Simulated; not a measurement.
The calculation used DFT PBE, scalar-relativistic, plane waves, PAW. Settings: cutoff 420 eV, Γ-centred meshes spaced at most about 0.3 Å⁻¹, and about 0.25 Å⁻¹ or finer for metals (2π included), Gaussian smearing. Spin is collinear in cells that carry moments; the others ran without spin or lost their moments.

All energies are static (0 K, no zero-point motion).

Two forms of AlV₃N₄ were relaxed alike.

A. (opposed, unequal moments (V +0.6, V -0.8 μB) on the magnetic atoms, averaged by element; signs in the order of the file 0 + + − 0 0 0 0)

```
CELL_PARAMETERS angstrom
-2.06035 2.06035 4.13062
2.06035 -2.06035 4.13062
2.06035 2.06035 -4.13062
ATOMIC_POSITIONS crystal
Al 0.00000 0.00000 0.00000
V 0.75000 0.25000 0.50000
V 0.25000 0.75000 0.50000
V 0.50000 0.50000 0.00000
N 0.00000 0.50000 0.50000
N 0.76282 0.76282 0.00000
N 0.50000 0.00000 0.50000
N 0.23718 0.23718 0.00000
```

B. (no moments)

```
CELL_PARAMETERS angstrom
2.76568 0.00000 0.00000
-1.38284 2.39515 0.00000
0.00000 0.00000 10.48099
ATOMIC_POSITIONS crystal
Al 0.66667 0.33333 0.50000
V 0.66667 0.33333 0.00000
V 0.66667 0.33333 0.25124
V 0.66667 0.33333 0.74875
N 0.33333 0.66667 0.12583
N 0.33333 0.66667 0.37753
N 0.33333 0.66667 0.62247
N 0.33333 0.66667 0.87417
```

Problem. Which would you expect to be lower, and how large is the difference?

Solution. B is lower, by 43 meV/atom. A has Al and V ordered on rock salt sites, space group I4/mmm (No. 139), 8.8 Å³/atom and no gap on its mesh; B has Al and V ordered on tungsten carbide sites, space group P-6m2 (No. 187), 8.7 Å³/atom and no gap. Their magnetic states differ too. In A, around Al lie 6 N at 1.96–2.06 Å and 12 V at 2.91–2.92 Å; V on a site of symmetry -4m2 has 6 N at 2.06–2.07 Å, 8 V at 2.91–2.92 Å and 4 Al at 2.92 Å; N on a site of symmetry mmm is surrounded by 2 Al at 2.06 Å and 4 V at 2.06–2.07 Å; 2 more sites not described. In B, Al has 6 N at 2.05 Å and 2 V at 2.61 Å; V on a site of symmetry -6m2 is surrounded by 6 N at 2.07 Å and 8 V at 2.63–2.77 Å; around N on its first site lie 6 V at 2.07 Å; 2 more sites not described. Both come from invented guesses.

The magnetic state reached may not be the lowest. Cells relaxed within their symmetry can be saddle points. Some candidate types were left out of the draw beforehand, so a known form may be missing.
